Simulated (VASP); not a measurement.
# AlGaN2 (P3m1) in VASP: notebook, part 2 of 2

VASP 6.6.1.

## Step 3: Relaxation of cell and atoms, PBEsol

The input, INCAR:

```
SYSTEM = AlGaN2
  PREC = Accurate
  ENCUT = 600
  EDIFF = 1E-7
  ISMEAR = 0
  SIGMA = 0.02
  LREAL = .FALSE.
  LASPH = .TRUE.
  NELM = 80
  ALGO = Normal
  ISIF = 3
  LWAVE = .FALSE.
  LCHARG = .FALSE.
  GGA = PS
  IBRION = 2
  NSW = 60
  EDIFFG = -0.02
  KPAR = 4
```

The input, KPOINTS:

```
Automatic mesh
0
G
  9 9 5
  0 0 0
```

The input, POSCAR:

```
AlGaN2
1.0
    3.1668909200      0.0000000000      0.0000000000
   -1.5834454600      2.7426079800      0.0000000000
    0.0000000000      0.0000000000      5.0783767300
Ga Al N
1 1 2
Direct
    0.6666666700      0.3333333300      0.4992870000
    0.3333333300      0.6666666700      0.9992870000
    0.6666666700      0.3333333300      0.8807130000
    0.3333333300      0.6666666700      0.3807130000
```

Potentials or basis: VASP PAW PBE potentials, release 64 (Ga_d, Al, N).

Run with:

```console
cat potpaw_PBE.64/Ga_d/POTCAR potpaw_PBE.64/Al/POTCAR potpaw_PBE.64/N/POTCAR > POTCAR
mpirun -np 4 vasp_std > vasp.out
```

OUTCAR:

```text
SYSTEM = AlGaN2
   PREC = Accurate
   ENCUT = 600
   EDIFF = 1E-7
   ISMEAR = 0
   LREAL = .FALSE.
   LASPH = .TRUE.
   NELM = 80
   ISIF = 3
   GGA = PS
   IBRION = 2
   NSW = 60
   EDIFFG = -0.02

 ion  position               nearest neighbor table
   1  0.667  0.333  0.499-   4 1.93   4 1.93   4 1.93   3 1.94   2 3.13   2 3.13   2 3.13   2 3.13
                             2 3.13   2 3.13
   2  0.333  0.667  0.999-   3 1.93   3 1.93   3 1.93   4 1.94   1 3.13   1 3.13   1 3.13   1 3.13
                             1 3.13   1 3.13
   3  0.667  0.333  0.881-   2 1.93   2 1.93   2 1.93   1 1.94
   4  0.333  0.667  0.381-   1 1.93   1 1.93   1 1.93   2 1.94

  LATTYP: Found a hexagonal cell.
 ALAT       =     3.1668909200
 C/A-ratio  =     1.6035843540

  Lattice vectors:

 A1 = (   3.1668909200,   0.0000000000,   0.0000000000)
 A2 = (  -1.5834454600,   2.7426079800,   0.0000000000)
 A3 = (   0.0000000000,   0.0000000000,   5.0783767300)

Analysis of symmetry for initial positions (statically):
=====================================================================
 Subroutine PRICEL returns:
 Original cell was already a primitive cell.

 Routine SETGRP: Setting up the symmetry group for a
 hexagonal supercell.

 Subroutine GETGRP returns: Found  6 space group operations
 (whereof  6 operations were pure point group operations)
 out of a pool of 24 trial point group operations.

The static configuration has the point symmetry C_3v.

Analysis of symmetry for dynamics (positions and initial velocities):
=====================================================================
 Subroutine PRICEL returns:
 Original cell was already a primitive cell.

 Routine SETGRP: Setting up the symmetry group for a
 hexagonal supercell.

 Subroutine GETGRP returns: Found  6 space group operations
 (whereof  6 operations were pure point group operations)
 out of a pool of 24 trial point group operations.

The dynamic configuration has the point symmetry C_3v.
[... 134 lines left out ...]
 conjugate gradient relaxation of ions
 non-spin polarized calculation
 Gauss-broadening in eV      SIGMA  =   0.02
  energy-cutoff  :      600.00
  volume of cell :       44.11
 maximum number of plane-waves:      1496
 NGX is ok and might be reduce to    28
   NGX = 13   NGY = 13   NGZ = 21

--------------------------------------- Ionic step        1  -------------------------------------------

 number of electron      25.9999999 magnetization

 Free energy of the ion-electron system (eV)
  ---------------------------------------------------
  ext. energy  EPLUGINS =         0.00000000
  ---------------------------------------------------
  free energy    TOTEN  =       -28.72434649 eV

  energy without entropy =      -28.72434649  energy(sigma->0) =      -28.72434649

------------------------ aborting loop because EDIFF is reached ----------------------------------------

  FORCE on cell =-STRESS in cart. coord.  units (eV):
  Direction    XX          YY          ZZ          XY          YZ          ZX
  --------------------------------------------------------------------------------------
  -------------------------------------------------------------------------------------
  Total       -0.6966217     -0.6966217     -0.1535261     -0.0000000      0.0000000      0.0000000
  in kB      -25.3038031    -25.3038030     -5.5766209     -0.0000000      0.0000000      0.0000000
  external PRESSURE =     -18.7280757 kB  Pullay stress =       0.0000000 kB
[... 253 lines left out ...]
--------------------------------------- Ionic step        8  -------------------------------------------

 number of electron      25.9999998 magnetization

 Free energy of the ion-electron system (eV)
  ---------------------------------------------------
  ext. energy  EPLUGINS =         0.00000000
  ---------------------------------------------------
  free energy    TOTEN  =       -28.76295849 eV

  energy without entropy =      -28.76295849  energy(sigma->0) =      -28.76295849

 E-fermi :   5.7647     XC(G=0): -11.5358

 val. band max:        5.6748431060   @ k =   0.0000   0.0000   0.0000
 cond. band min:       8.5165890087   @ k =   0.0000   0.0000   0.0000
 fundamental gap:      2.8417459027
 Fermi energy:         5.7646981096

 k-point     1 :       0.0000    0.0000    0.0000
  band No.  band energies     occupation
      1      -9.9928      2.00000
      2      -8.6667      2.00000
      3      -7.4235      2.00000
      4      -7.4235      2.00000
      5      -7.1432      2.00000
      6      -7.1432      2.00000
[... 457 lines left out ...]
      4      -7.2483      2.00000
      5      -7.1764      2.00000
      6      -7.0654      2.00000
[... 9 lines left out ...]
     16      13.1434      0.00000
     17      14.5811      0.00000

 [... further k-points ...]

------------------------ aborting loop because EDIFF is reached ----------------------------------------

  FORCE on cell =-STRESS in cart. coord.  units (eV):
  Direction    XX          YY          ZZ          XY          YZ          ZX
  --------------------------------------------------------------------------------------
  -------------------------------------------------------------------------------------
  Total        0.0091087      0.0091087     -0.0265435      0.0000000      0.0000000      0.0000000
  in kB        0.3343825      0.3343825     -0.9744148      0.0000000      0.0000000      0.0000000
  external PRESSURE =      -0.1018833 kB  Pullay stress =       0.0000000 kB
[... 19 lines left out ...]
  FREE ENERGIE OF THE ION-ELECTRON SYSTEM (eV)
  ---------------------------------------------------
  free  energy   TOTEN  =       -28.7629584888 eV

  energy  without entropy=      -28.7629584888  energy(sigma->0) =      -28.76295849

 reached required accuracy - stopping structural energy minimisation
```

OSZICAR:

```text
N       E                     dE             d eps       ncg     rms          rms(c)
DAV:   1     0.193420554486E+03    0.19342E+03   -0.14438E+04  1708   0.250E+03
[... 68 lines left out ...]
       N       E                     dE             d eps       ncg     rms          rms(c)
DAV:   1    -0.287631230627E+02   -0.19382E-03   -0.16501E-02  1736   0.121E+00    0.802E-02
DAV:   2    -0.287630155076E+02    0.10756E-03   -0.43545E-04  2320   0.288E-01    0.457E-02
DAV:   3    -0.287629587170E+02    0.56791E-04   -0.94103E-05  2346   0.157E-01    0.893E-03
DAV:   4    -0.287629584938E+02    0.22316E-06   -0.21569E-05  2034   0.523E-02    0.233E-03
DAV:   5    -0.287629584976E+02   -0.38344E-08   -0.10754E-06  2036   0.109E-02    0.145E-03
DAV:   6    -0.287629584888E+02    0.88489E-08   -0.11905E-07  1063   0.383E-03
   8 F= -.28762958E+02 E0= -.28762958E+02  d E =-.330219E-03
```

It took 42 s on 4 MPI ranks of Intel Xeon 6975P-C (Granite Rapids), shared host; peak memory 0.22 GiB.

Results:

| Item | Value |
| --- | --- |
| Free energy | -28.7630 eV |
| Relaxed volume | 10.91 Å³/atom |
| Relaxed cell | a = 3.145 Å, b = 3.145 Å, c = 5.096 Å, α = 90.00°, β = 90.00°, γ = 120.00° |
| Space group after relaxing (to 0.05 Å) | P3m1 (No. 156) |
| Energy gained by relaxing | 9.7 meV/atom |
| Ionic steps | 8 |
| Pressure after relaxing | 0.0 GPa |
| Largest force after relaxing | 0.014 eV/Å |
| Band gap on the k mesh | 2.84 eV, direct |

Forces in eV/Å, atoms in the order of the input:
```
Ga   0.000  0.000 -0.011
Al   0.000  0.000  0.014
N    0.000  0.000 -0.004
N    0.000  0.000  0.001
```

The path:
| step | energy change (eV) | largest force (eV/Å) | pressure (GPa) | volume (Å³) |
| --- | --- | --- | --- | --- |
| 1 | 0.0000 | 0.9361 | -1.87 | 44.11 |
| 2 | -0.0355 | 0.1965 | 1.58 | 43.29 |
| 3 | -0.0370 | 0.1053 | 0.95 | 43.43 |
| 4 | -0.0381 | 0.0609 | -0.67 | 43.79 |
| 5 | -0.0383 | 0.0517 | -0.14 | 43.68 |
| 6 | -0.0383 | 0.0523 | -0.21 | 43.68 |
| 7 | -0.0386 | 0.0218 | -0.08 | 43.66 |
| 8 | -0.0386 | 0.0139 | -0.01 | 43.64 |

Final structure:
```cif
data_structure
_symmetry_space_group_name_H-M 'P 1'
_symmetry_Int_Tables_number 1
_cell_length_a 3.1448
_cell_length_b 3.1448
_cell_length_c 5.0957
_cell_angle_alpha 90.000
_cell_angle_beta 90.000
_cell_angle_gamma 120.000
_cell_volume 43.64
loop_
_atom_site_label
_atom_site_type_symbol
_atom_site_fract_x
_atom_site_fract_y
_atom_site_fract_z
_atom_site_occupancy
Ga1 Ga 0.66667 0.33333 0.50194 1
Al1 Al 0.33333 0.66667 0.99950 1
N1 N 0.66667 0.33333 0.88650 1
N2 N 0.33333 0.66667 0.37206 1
```

Levels at points of the mesh, in eV from the valence-band top:
| k point | band 11 | band 12 | band 13 | band 14 | band 15 | band 16 |
| --- | --- | --- | --- | --- | --- | --- |
| (0.00, 0.00, 0.00) | -0.11 | 0.00 | 0.00 | 2.84 | 5.47 | 9.63 |

Caveat: the PAW data sets were made with another functional, which shifts forces and pressure a little. A hybrid or GW would open this gap; PBEsol tends to underestimate it.

## Step 4: Relaxation of cell and atoms, LDA

The input, INCAR:

```
PREC = Accurate ; ENCUT = 300
EDIFF = 1E-6 ; ISMEAR = 0
SIGMA = 0.02 ; LREAL = F
LASPH = T ; NELM = 100
ALGO = Fast ; ISIF = 3
LWAVE = F ; LCHARG = F
IBRION = 2 ; NSW = 40
EDIFFG = -0.02
```

The input, KPOINTS:

```
Automatic mesh
0
Gamma
  5 5 3
```

POSCAR is that of step 3.

Potentials or basis: VASP PAW LDA potentials, release 64 (Ga_d, Al, N).

Run with:

```console
cat potpaw_LDA.64/Ga_d/POTCAR potpaw_LDA.64/Al/POTCAR potpaw_LDA.64/N/POTCAR > POTCAR
mpirun -np 1 vasp_std > vasp.out
```

Run time: 22 s. Hardware: 1 thread of Intel Xeon 6975P-C (Granite Rapids), shared host; peak memory 0.12 GiB.

The run converged, but a check on its numbers failed (symmetry, net force, bounds or a known fault of this set-up), so they aren't taken as properties of the crystal.

Caveat: the k mesh is coarse (spacing up to 0.46 Å⁻¹), so the values aren't converged; the cutoff lies under the usual one of these potentials, so the numbers hold a large basis-set error.
